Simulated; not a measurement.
Theory: DFT PBE, scalar-relativistic, plane waves, PAW. Settings: cutoff 420 eV, Γ-centred meshes spaced at most about 0.3 Å⁻¹, and about 0.25 Å⁻¹ or finer for metals (2π included), Gaussian smearing. No spin polarisation.

All energies are static (0 K, no zero-point motion).

Question: Order these relaxed structures of Ta2SN4 by energy, lowest first, with the energy over the lowest of them.
A.

```
CELL_PARAMETERS angstrom
3.22040 -3.60007 0.00000
3.22040 3.60007 0.00000
-1.61025 0.00000 5.86404
ATOMIC_POSITIONS crystal
Ta 0.27494 0.77479 0.52833
Ta 0.77479 0.27494 0.52833
S 0.85727 0.85727 0.85684
N 0.99362 0.47045 0.35718
N 0.03610 0.03610 0.68605
N 0.47045 0.99362 0.35718
N 0.59284 0.59284 0.68608
```

B.

```
CELL_PARAMETERS angstrom
5.49663 0.00000 0.00000
0.00000 3.08968 0.00000
-1.62727 0.00000 6.04096
ATOMIC_POSITIONS crystal
Ta 0.50000 0.00000 0.50000
Ta 0.00000 0.50000 0.50000
S 0.00000 0.00000 0.00000
N 0.62842 0.50000 0.33999
N 0.37158 0.50000 0.66001
N 0.89510 0.00000 0.69379
N 0.10490 0.00000 0.30621
```

C.

```
CELL_PARAMETERS angstrom
3.20131 0.00000 0.00000
-0.27628 5.32672 0.00000
-1.50690 -0.77456 5.27968
ATOMIC_POSITIONS crystal
Ta 0.00000 0.00000 0.00000
Ta 0.50000 0.50000 0.00000
S 0.50000 0.00000 0.50000
N 0.40034 0.81049 0.79312
N 0.88340 0.30424 0.79882
N 0.11660 0.69576 0.20118
N 0.59966 0.18951 0.20688
```

Answer: A (0 meV/atom), B (69 meV/atom), C (145 meV/atom). Forms: A Cm; B P2/m; C P-1. Counting N atoms around S and Ta (those within 1.25 times the shortest such distance or 1.15 times the sum of covalent radii; the shortest distance is added where it is long for a bond): A has Ta 4, S 2; B has Ta 6, S 2; C has Ta 6, S 4 from 2.1 Å. All come from invented guesses. The lowest form computed isn't among them: it has space group P1 (No. 1), 18.3 Å³/atom and lies 37 meV/atom below the best shown.

No dispersion correction is applied, so the spacing and binding between layers, chains or molecules are poorly described (Cm), and this can change margins and order among such cells. These runs have no spin–orbit coupling, which can matter for Ta. Cells relaxed within their symmetry can be saddle points. Some types were kept out of the candidates beforehand, so the set may lack a known form.
